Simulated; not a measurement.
# TePt (P1) in the unnamed code: convergence with k mesh

Aim: find how far k mesh must go before the results for TePt settle, at PBEsol. This setting moves, with any that are tied to it; all else stays.

Everything below comes from runs of the unnamed code. Logs are shortened: lines on timing, memory, paths and dates and some standing lists are left out, and cuts for length are marked.

**1. The cell of the first run**

The typed cell holds 2 atoms: a = 4.063 Å, b = 4.063 Å, c = 4.063 Å, α = 60.00°, β = 60.00°, γ = 60.00°.

The cell was built by a generator and needn't be a form met in nature.

The cell isn't the ideal one: atoms moved at random, drawn with an rms of 0.05 Å.

**2. With k mesh 3 × 3 × 3**

File input.yaml:

```yaml
crystal:
  lattice:
    - [0.0, 2.87302816, 2.87302816]
    - [2.87302816, 0.0, 2.87302816]
    - [2.87302816, 2.87302816, 0.0]
  atoms:
    - { symbol: Te, position: [0.747135, 0.746356, 0.73827] }
    - { symbol: Pt, position: [-0.009417, -0.002807, 0.007046] }
hamiltonian:
  xc: pbesol
  pseudopotentials: { kind: paw, source: jth, xc_functional: pbe }
kpoints:
  mp_grid: { grid: [3, 3, 3] }
scf:
  occupations: { method: cold, width: 0.1 }
output:
  forces: true
  stress: true
  eigenvalues: true
```

Potentials or basis: JTH PAW.

The run is started by

```bash
> dft run input.yaml --threads 2 --pin off --max-ram 5632MiB --backend cpu --events-out ev --progress --plain --runs-dir out
```

Wall time 0.85 s (2 threads of Intel Xeon 6975P-C (Granite Rapids), shared host); peak memory 0.34 GiB.

Results:

| Property | Result |
| --- | --- |
| Free energy | -14884.4580 eV |
| Pressure | 17.3 GPa |
| Largest force | 1.148 eV/Å |
| Band gap on the k mesh | none (metal or under the smearing width) |

**3. With k mesh 4 × 4 × 4**

Edit input.yaml of step 2 so:

```diff
@@ -12,3 +12,3 @@
 kpoints:
-  mp_grid: { grid: [3, 3, 3] }
+  mp_grid: { grid: [4, 4, 4] }
 scf:
```

Potentials or basis: JTH PAW.

The run is started by

```bash
> dft run input.yaml --threads 2 --pin off --max-ram 5632MiB --backend cpu --events-out ev --progress --plain --runs-dir out
```

Wall time 1.4 s (2 threads of Intel Xeon 6975P-C (Granite Rapids), shared host); peak memory 0.41 GiB.

Results:

```yaml
Free_energy: -14884.3956 eV
Pressure: 17.4 GPa
Largest_force: 1.008 eV/Å
Band_gap_on_the_k_mesh: none (metal or under the smearing width)
```

**4. With k mesh 5 × 5 × 5**

Edit input.yaml of step 3 so:

```diff
@@ -12,3 +12,3 @@
 kpoints:
-  mp_grid: { grid: [4, 4, 4] }
+  mp_grid: { grid: [5, 5, 5] }
 scf:
```

The run is started by

```bash
> dft run input.yaml --threads 2 --pin off --max-ram 5632MiB --backend cpu --events-out ev --progress --plain --runs-dir out
```

Run time: 2.3 s. Hardware: 2 threads of Intel Xeon 6975P-C (Granite Rapids), shared host; peak memory 0.47 GiB.

What came out:

```
Free energy            : -14884.3644 eV
Pressure               : 17.1 GPa
Largest force          : 0.943 eV/Å
Band gap on the k mesh : none (metal or under the smearing width)
```

**5. With k mesh 6 × 6 × 6**

Edit input.yaml of step 4 so:

```diff
@@ -12,3 +12,3 @@
 kpoints:
-  mp_grid: { grid: [5, 5, 5] }
+  mp_grid: { grid: [6, 6, 6] }
 scf:
```

The run is started by

```bash
> dft run input.yaml --threads 2 --pin off --max-ram 5632MiB --backend cpu --events-out ev --progress --plain --runs-dir out
```

Wall time 4.3 s (2 threads of Intel Xeon 6975P-C (Granite Rapids), shared host); peak memory 0.53 GiB.

What came out:

```
Free energy            : -14884.4256 eV
Pressure               : 17.2 GPa
Largest force          : 1.140 eV/Å
Band gap on the k mesh : none (metal or under the smearing width)
```

**6. With k mesh 7 × 7 × 7**

Edit input.yaml of step 5 so:

```diff
@@ -12,3 +12,3 @@
 kpoints:
-  mp_grid: { grid: [6, 6, 6] }
+  mp_grid: { grid: [7, 7, 7] }
 scf:
```

Potentials or basis: JTH PAW.

The run is started by

```bash
> dft run input.yaml --threads 2 --pin off --max-ram 5632MiB --backend cpu --events-out ev --progress --plain --runs-dir out
```

It took 6.1 s on 2 threads of Intel Xeon 6975P-C (Granite Rapids), shared host; peak memory 0.6 GiB.

It converged, with:

- Free energy: -14884.4153 eV
- Pressure: 17.3 GPa
- Largest force: 1.102 eV/Å
- Band gap on the k mesh: none (metal or under the smearing width)

**7. With k mesh 9 × 9 × 9**

Edit input.yaml of step 6 so:

```diff
@@ -12,3 +12,3 @@
 kpoints:
-  mp_grid: { grid: [7, 7, 7] }
+  mp_grid: { grid: [9, 9, 9] }
 scf:
```

The run is started by

```bash
> dft run input.yaml --threads 2 --pin off --max-ram 5632MiB --backend cpu --events-out ev --progress --plain --runs-dir out
```

It took 12 s on 2 threads of Intel Xeon 6975P-C (Granite Rapids), shared host; peak memory 0.88 GiB.

It converged, with:

| Property | Result |
| --- | --- |
| Free energy | -14884.4243 eV |
| Pressure | 17.1 GPa |
| Largest force | 1.173 eV/Å |
| Band gap on the k mesh | none (metal or under the smearing width) |

**8. With k mesh 11 × 11 × 11**

Edit input.yaml of step 7 so:

```diff
@@ -12,3 +12,3 @@
 kpoints:
-  mp_grid: { grid: [9, 9, 9] }
+  mp_grid: { grid: [11, 11, 11] }
 scf:
```

The run is started by

```bash
> dft run input.yaml --threads 2 --pin off --max-ram 5632MiB --backend cpu --events-out ev --progress --plain --runs-dir out
```

Wall time 23 s (2 threads of Intel Xeon 6975P-C (Granite Rapids), shared host); peak memory 1.3 GiB.

Results (log left out):

```
Free energy            : -14884.4135 eV
Pressure               : 17.2 GPa
Largest force          : 1.133 eV/Å
Band gap on the k mesh : none (metal or under the smearing width)
```

**9. With k mesh 13 × 13 × 13**

Edit input.yaml of step 8 so:

```diff
@@ -12,3 +12,3 @@
 kpoints:
-  mp_grid: { grid: [11, 11, 11] }
+  mp_grid: { grid: [13, 13, 13] }
 scf:
```

Potentials or basis: JTH PAW.

The run is started by

```bash
> dft run input.yaml --threads 2 --pin off --max-ram 5632MiB --backend cpu --events-out ev --progress --plain --runs-dir out
```

The log of the run:

```text
Warning: the checks of this Te dataset prove no rule for summing its radial tables, as where they were carried onto another mesh than they were made on, and Gregory's rule is taken, under which a leading mesh point left out moves its sums only by what lay on the interval it spanned. That does not make them correct, and they differ from Quantum ESPRESSO's on this file; a re-export a fraction of a mesh step off can move them. hamiltonian.pseudopotentials.radial_quadrature: simpson_from_first_knot sums it by `pw.x`'s rule; on a PAW file no value gives `pw.x`'s numbers. What more to know: hamiltonian.pseudopotentials.radial_quadrature, in the input reference
Warning: the checks of this Pt dataset prove no rule for summing its radial tables, as where they were carried onto another mesh than they were made on, and Gregory's rule is taken, under which a leading mesh point left out moves its sums only by what lay on the interval it spanned. That does not make them correct, and they differ from Quantum ESPRESSO's on this file; a re-export a fraction of a mesh step off can move them. hamiltonian.pseudopotentials.radial_quadrature: simpson_from_first_knot sums it by `pw.x`'s rule; on a PAW file no value gives `pw.x`'s numbers. What more to know: hamiltonian.pseudopotentials.radial_quadrature, in the input reference
Warning: RAYON_NUM_THREADS=2 ignored (pool sized by the plan → 2); use --threads N
Engine: dft, x86_64-unknown-linux-gnu
Pseudopotentials: kind: paw
Pseudopotential: Te, paw, valence charge 6, recommended cutoff 540 eV (normal), Te.paw
Pseudopotential: Pt, paw, valence charge 10, recommended cutoff 750 eV (normal), Pt.paw
Functional definition: PBEsol
  exchange = pbesol_x
  correlation = pbesol_c
Crystal: 2 atoms, lattice volume = 47.430 Å³
Basis set: ecut = 750 eV, 2229 PW (Γ), exchange–correlation on 80×80×80 points (8 copies of the dense FFT grid, shifted against one another)
Bands: 12, of which v1, the nominal top of the filled ones, is band 8 counted from 1 (7 counted from 0)
Symmetry: 1 space group operations
Space group: P1 (ITA 1), of the structure as read, at distance tolerance 3.6e-5 Å
k-points: 1099 of 2197 (time reversal used)
Non-local potential: Te, projectors of the file, l = 0: 2, l = 1: 2
Non-local potential: Pt, projectors of the file, l = 0: 2, l = 1: 2, l = 2: 2
PAW form: soft (Blöchl's): semilocal exchange-correlation on the pseudo side does not see the compensation charge
PAW one-centre angular grid: Te, 110 points (default); XC on 64 Gauss nodes
PAW one-centre angular grid: Pt, 590 points (default); XC on 64 Gauss nodes
Initial density: superposition of atomic densities (chi_scale 0.1, normalization cell, long waves kept (reshape's long-wave potential 0.00 eV rms))
Initial wavefunctions: pseudopotential atomic-orbital guess
Functional: x = pbesol(κ = 0.804, μ = 0.12345679012345678), c = pbesol(β = 0.046)
SCF iter   1: F=—  HF=-14884.584014 eV  |F-HF|=—  |Δ(HF+E_count)|=         —  Δρ=3.98e-2  dr2=6.24e-1  ethr=3.10e-3  ⟨swp⟩=10.1  Hψ=139786  notcnv=0
preconditioner: auto → Kerker (q_TF=auto, 2.276 Å⁻¹)  [metal: Δε(μ)=0.004 eV  Ē_g=9.634 eV  σ=0.100 eV  W_gap=0.03  n_scr=14 (ndim 8)  ℏωp=21.6 eV  f_vac=0.002  D(μ)=1.08/eV (n_scr^D=8)]
SCF iter   2: F=—  HF=-14884.452056 eV  |F-HF|=—  |Δ(HF+E_count)|=   1.32e-1  S|Δr|=    0.00e0  Δρ=1.66e-2  dr2=9.86e-2  ethr=3.10e-3  ⟨swp⟩=2.6  Hψ=27073  notcnv=0  defer=172
SCF iter   3: F=—  HF=-14884.423041 eV  |F-HF|=—  |Δ(HF+E_count)|=   2.90e-2  S|Δr|=    0.00e0  Δρ=8.04e-3  dr2=2.40e-2  ethr=6.17e-4  ⟨swp⟩=3.1  Hψ=22754  notcnv=0  defer=247
SCF iter   4: F=—  HF=-14884.420061 eV  |F-HF|=—  |Δ(HF+E_count)|=   2.98e-3  S|Δr|=    0.00e0  Δρ=1.54e-3  dr2=1.54e-3  ethr=1.50e-4  ⟨swp⟩=2.9  Hψ=22772  notcnv=0  defer=247
SCF iter   5: F=—  HF=-14884.419705 eV  |F-HF|=—  |Δ(HF+E_count)|=   3.56e-4  S|Δr|=    0.00e0  Δρ=9.08e-4  dr2=1.88e-4  ethr=9.62e-6  ⟨swp⟩=2.7  Hψ=22225  notcnv=0  defer=247
SCF iter   6: F=—  HF=-14884.419807 eV  |F-HF|=—  |Δ(HF+E_count)|=   1.02e-4  S|Δr|=    0.00e0  Δρ=2.32e-4  dr2=3.50e-5  ethr=1.17e-6  ⟨swp⟩=2.7  Hψ=22190  notcnv=0  defer=247
SCF iter   7: F=—  HF=-14884.419835 eV  |F-HF|=—  |Δ(HF+E_count)|=   2.82e-5  S|Δr|=    0.00e0  Δρ=1.20e-4  dr2=5.93e-6  ethr=2.18e-7  ⟨swp⟩=3.0  Hψ=26531  notcnv=0  defer=247
SCF iter   8: F=—  HF=-14884.419835 eV  |F-HF|=—  |Δ(HF+E_count)|=   5.10e-7  S|Δr|=    0.00e0  Δρ=4.02e-5  dr2=5.30e-7  ethr=3.71e-8  ⟨swp⟩=3.0  Hψ=27938  notcnv=0  defer=247
SCF iter   9: F=-14884.419834 eV  HF=-14884.419835 eV  |F-HF|=3.54e-8  |Δ(HF+E_count)|=   1.89e-7  S|Δr|=    0.00e0  Δρ=9.53e-6  dr2=2.64e-8  ethr=6.25e-10  ⟨swp⟩=11.9  Hψ=101006  notcnv=0
SCF 1 converged in 9 iterations: F = -14884.419834 eV  dr2 = 2.64e-8
SCF converged after 9 iterations
Stability not checked: this state was not tested for a lower state beside it, because cold or Methfessel-Paxton smearing, or corrected tetrahedra, fill the levels in a way that the test cannot read (fill_not_monotonic; see scf.lower_state_search)
Free energy (F): -14884.419834 eV
Harris-Foulkes:  -14884.419835 eV  (|F-HF|=3.54e-8)
Internal energy: -14884.421252 eV  (E = F + TS)
E sigma→0 (E₀):  -14884.420307 eV
Entropy (-TS):   0.001417 eV (0.709 meV/atom)
Fermi energy:    10.019390 eV
Step filling:    the computed levels leave a gap of 0.0042 eV = 0.0 smearing widths at the electron count; against every level under it full and every level over it empty, smearing changes F+E_penalty+E_count by +0.562 meV and its σ→0 estimate by +0.089 meV
--- Per-component energies (eV) ---
  E_band       = 80.961568
  E_kinetic    = 280.939927
  E_local      = -371.616461  (includes V_loc(G=0)·N_el)
  E_nonlocal   = 138.841820
  E_hartree    = 174.878259
  E_xc         = -187.649463
  E_vxc        = -172.564941  (∫ρ·V_xc dr)
  E_paw        = -14018.123788  (= ΣΔE_a)
  E_vpaw       = -144.398231  (= ΣTr[D̂ρ^β])
  E_aug_tail   = 0.000056  (compensation charges beyond the density's cutoff)
  E_ewald      = -901.691602
  E_smearing   = 0.001417  (= −TS)
  E_closure    = 0.000000  (closes the sum)
  Σ components = -14884.419834   (vs F -14884.419834, Δ=0.00e0)
--- Forces (eV/Å), atoms counted from 1 ---
  atom   1  Te     0.90631508     0.60381909    -0.37208620
  atom   2  Pt    -0.90631138    -0.60381675     0.37208479
  max |Σ_I F_I| component: 3.70e-6 eV/Å
--- Stress (GPa, compression-positive) ---
       16.989065       1.687878      -3.025634
        1.687878      17.144482      -4.680077
       -3.025634      -4.680077      17.225827
  P = ⅓ Tr σ = 17.1198 GPa (171.198 kbar)
--- Band table (eV; the first three rows and the last of 1099) ---
  k-point 0: bands = ["-3.8573", "4.1028", "4.2532", "4.3480", "6.5793", "6.5900", "12.2737", "13.0783", "13.2029", "13.3757", "15.9261", "15.9346"]
  k-point 1: bands = ["-3.8009", "4.0516", "4.2844", "4.3760", "6.5662", "6.5753", "11.9373", "12.9128", "13.0025", "13.2852", "15.9844", "16.1138"]
  k-point 2: bands = ["-3.6390", "3.9165", "4.3719", "4.4524", "6.5392", "6.5429", "10.8805", "12.5332", "12.5675", "13.3004", "16.2624", "16.4945"]
  k-point 1098: bands = ["-2.7216", "3.6349", "4.4966", "4.5631", "6.6705", "6.7883", "7.1074", "10.6549", "10.8444", "13.5889", "16.7881", "17.6829"]
```

Wall time 38 s (2 threads of Intel Xeon 6975P-C (Granite Rapids), shared host); peak memory 1.8 GiB.

Results:

```yaml
Free_energy: -14884.4198 eV
Pressure: 17.1 GPa
Largest_force: 1.151 eV/Å
Band_gap_on_the_k_mesh: none (metal or under the smearing width)
```

**10. Summary**

```
      k mesh  energy less the tightest run, at zero smearing (meV/atom)  pressure (GPa)  largest force (eV/Å)  SCF cycles  CPU time (s)  peak memory (GiB)
   3 × 3 × 3                                                     -16.63           17.35                 1.148          10           1.5               0.34
   4 × 4 × 4                                                      13.06           17.37                 1.008           9           2.6               0.41
   5 × 5 × 5                                                      28.99           17.15                 0.943           8           4.4               0.47
   6 × 6 × 6                                                      -2.94           17.17                 1.140           9           8.1               0.53
   7 × 7 × 7                                                       2.83           17.27                 1.102           9            12                0.6
   9 × 9 × 9                                                      -1.96           17.06                 1.173           9            24               0.88
11 × 11 × 11                                                       3.48           17.24                 1.133           9            45                1.3
13 × 13 × 13                                                       0.00           17.12                 1.151           9            76                1.8
```

Not settled before the last step: the energy (to 1 meV/atom), the pressure (to 0.1 GPa), the largest force (to 0.005 eV/Å). Meshes of other sizes hit other points, so gaps and Fermi surfaces needn't settle smoothly. The tightest run that finished is the yardstick and may itself not be fully converged.
